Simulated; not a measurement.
An ordered 8-atom cell of Ga2SbAs on the zincblende lattice (P-4m2), relaxed with r2SCAN. The symmetry is P-4m2 (No. 115, tetragonal); conventional cell a = 4.181 Å, c = 11.758 Å, 25.70 Å³ an atom. As is surrounded by 4 Ga at 2.50 Å; Ga is surrounded by 4 As at 2.50 Å; Ga is surrounded by 2 As at 2.50 Å and 2 Sb at 2.62 Å; Sb is surrounded by 4 Ga at 2.62 Å; Ga is surrounded by 4 Sb at 2.62 Å.

```yaml
crystal:
  lattice:
    - [4.18130, 0.00000, 0.00000]
    - [0.00000, 4.18130, 0.00000]
    - [0.00000, 0.00000, 11.75768]
  atoms:
    - { symbol: As, position: [0.50000, 0.00000, 0.11590] }
    - { symbol: Ga, position: [0.50000, 0.50000, 0.00000] }
    - { symbol: As, position: [0.00000, 0.50000, 0.88410] }
    - { symbol: Ga, position: [0.00000, 0.00000, 0.76771] }
    - { symbol: Sb, position: [0.50000, 0.00000, 0.63367] }
    - { symbol: Ga, position: [0.50000, 0.50000, 0.50000] }
    - { symbol: Sb, position: [0.00000, 0.50000, 0.36633] }
    - { symbol: Ga, position: [0.00000, 0.00000, 0.23229] }
```

The questions ask for values computed with an electronic-structure code on this geometry. All values are calculated for a non-magnetic cell, which may be hypothetical.

Given (6×6×2 mesh): With PBE the gap closes, the bands meeting at Γ.

Question: What does PBE+SOC give for the gap (6×6×2 mesh)?

Answer: PBE+SOC gives a direct gap of 0.10 eV at Γ.

Question: What does r2SCAN give for the gap (6×6×2 mesh)?

Answer: r2SCAN gives a direct gap of 0.42 eV at Γ.

Question: How does the gap change from PBE to HSE06 (4×4×2)?

Answer: With HSE06 the gap is 0.81 eV and direct, at Γ.

Question: Roughly how does the cost of the HSE06 run (4×4×2) compare with r2SCAN's (6×6×2)?

Answer: About 10 times as much (10 core-minutes against 60 core-seconds, on 4 threads of Arm Neoverse V2, with other jobs on the host).

Only the levels marked +SOC include spin-orbit coupling.

The meshes of the hybrids are coarse, so their gaps aren't converged to the digits shown.

Small gaps with spin-orbit coupling can be splittings of inverted bands, not the fundamental gap; semilocal functionals often invert bands that the real crystal keeps in order.

Gaps under 0.1 eV (PBE+SOC) can't be told from a closed one: the bands may be in normal order or already inverted, which a gap's size doesn't show.
